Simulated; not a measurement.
**Relaxing palladium (diamond)**

Method: DFT, r2SCAN, plane waves (500 eV) with PAW, scalar-relativistic. (PAW data from PBE, frozen cores regenerated.)

k-point mesh 10×10×10, Fermi-Dirac smearing 0.05 eV, starting moments 0.50, -0.50 μB. Cell and atoms relax.

Starting structure:

```yaml
crystal:
  lattice:
    - [0.0, 2.7082278367, 2.7082278367]
    - [2.7082278367, 0.0, 2.7082278367]
    - [2.7082278367, 2.7082278367, 0.0]
  atoms:
    - { symbol: Pd, position: [0.125, 0.125, 0.125], spin: 0.5 }
    - { symbol: Pd, position: [0.875, 0.875, 0.875], spin: -0.5 }
hamiltonian:
  xc: r2scan
  pseudopotentials:
    kind: paw
    paw:
      Pd: "pseudopotentials/Pd.paw"
basis:
  ecutwfc: 500
  fft_grid_basis: typed
kpoints:
  mp_grid: { grid: [10, 10, 10], shift: [0, 0, 0] }
magnetization:
  spin_polarized: true
scf:
  occupations: { method: fermi_dirac, width: 0.05 }
relax:
  max_steps: 60
  f_tol: 0.01
  cell: {}
```

Task: The pressure at the start is 21.4 GPa. By how much does the volume change?

Result: From 19.86 to 23.57 Å³ per atom, 18.7 %. The final cell has a = 5.735 Å.

Task: How much energy does the relaxation gain?

Result: 206.4 meV per atom.

Task: Which magnetic state does it end in?

Result: ferromagnetic, net 0.51 μB per atom; moments -0.51 ×2 μB.

Timing: the r2SCAN relaxation behind this (2 atoms in its input) needed 4 min of wall time on one thread of Intel Xeon Platinum 8259CL (Skylake/Cascade Lake). Launch command: `dft run input.yaml --threads 1 --pin off --max-ram 3584MiB --backend cpu --events-out ev --progress --plain --runs-dir out`. The host was shared, and the program was a development build.
